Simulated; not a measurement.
YbGeAu, relaxation

The input file (plane waves):

```yaml
crystal:
  lattice:
    - [2.154515, 3.731724, 0.0]
    - [-2.154515, 3.731724, 0.0]
    - [0.0, 0.0, 7.198419]
  atoms:
    - { symbol: Au, position: [0.3333, 0.3334, 0.7119] }
    - { symbol: Au, position: [0.6666, 0.6667, 0.2119] }
    - { symbol: Yb, position: [0.0, 0.0, 0.0] }
    - { symbol: Yb, position: [0.0, 0.0, 0.5] }
    - { symbol: Ge, position: [0.3333, 0.3334, 0.2752] }
    - { symbol: Ge, position: [0.6666, 0.6667, 0.7752] }
kpoints:
  mp_grid: { grid: [6, 6, 4], shift: [0, 0, 0] }
magnetization:
  spin_polarized: false
scf:
  occupations: { method: cold, width: 0.0624 }
  lower_state_search: "off"
hamiltonian:
  pseudopotentials: { kind: paw }
  xc: r2scan
basis:
  ecutwfc: 500
  fft_grid_basis: typed
relax:
  max_steps: 80
output:
  forces: true
  stress: true
  eigenvalues: true
  bader: true
  populations: true
  elf: true
  write_potential: true
  volumetric_format: npy
  dos:
    e_range: [-12, 8]
    de: 0.05
    projected: { site_lists: { Au: [Au], Ge: [Ge], Yb: [Yb] } }
checkpoint:
  read: saved_state
```

The command:

```bash
dft run input.yaml --threads 2 --pin off --max-ram 3584MiB --backend cpu --events-out ev --progress --plain --runs-dir out
```

Origin of the cell: a known structure type with other elements, at an estimated volume, so it need not be a known compound.

The saved state is a converged single point of the same cell.

Steps:

```tsv
step	ΔF (meV/atom)	max force component (eV/Å)	SCF iterations	step was
1	0.0	0.393	11	accepted
2	0.6	0.420	9	rejected
3	-4.4	0.012	13	accepted
4	-4.4	0.008	7	accepted
```

Before:

Space group P6_3mc (No. 186); the run's cell has a = 4.309 Å, b = 4.309 Å, c = 7.198 Å, α = 90.00°, β = 90.00°, γ = 60.00°. Shortest distances: Au–Ge 2.53 Å, Au–Yb 2.92 Å, Ge–Yb 2.97 Å, Yb–Yb 3.60 Å.

The relaxed structure.

Space group P6_3mc (No. 186); the run's cell has a = 4.309 Å, b = 4.309 Å, c = 7.198 Å, α = 90.00°, β = 90.00°, γ = 60.00°. Shortest distances: Au–Ge 2.53 Å, Ge–Yb 2.93 Å, Au–Yb 2.95 Å, Yb–Yb 3.60 Å.

```xyz
6
Lattice="2.1545 3.7317 0.0000 -2.1545 3.7317 0.0000 0.0000 0.0000 7.1984" Properties=species:S:1:pos:R:3 pbc="T T T"
Au   -0.0001    2.4878    5.1392
Au   -0.0001    4.9756    1.5400
Yb   -0.0001    0.0000   -0.0444
Yb   -0.0001    0.0000    3.5548
Ge   -0.0001    2.4878    2.0107
Ge   -0.0001    4.9756    5.6099
```

```
Free energy lowered by  : 4.4 meV/atom
Final pressure          : 8.31 GPa
Relaxation steps listed : 4
```

Caveats: f shells without a U or exact exchange are poorly placed; no spin polarisation, so a magnetic state may lie lower; no spin-orbit coupling, though heavy elements are present; the SCF threshold is looser than advised for a stress; the relaxation held the start's symmetry, so the end may be a saddle point.

Time: 5.1 min on 2 threads of Arm Neoverse V2, with other jobs on the host, peak memory 0.96 GiB, from a saved density.
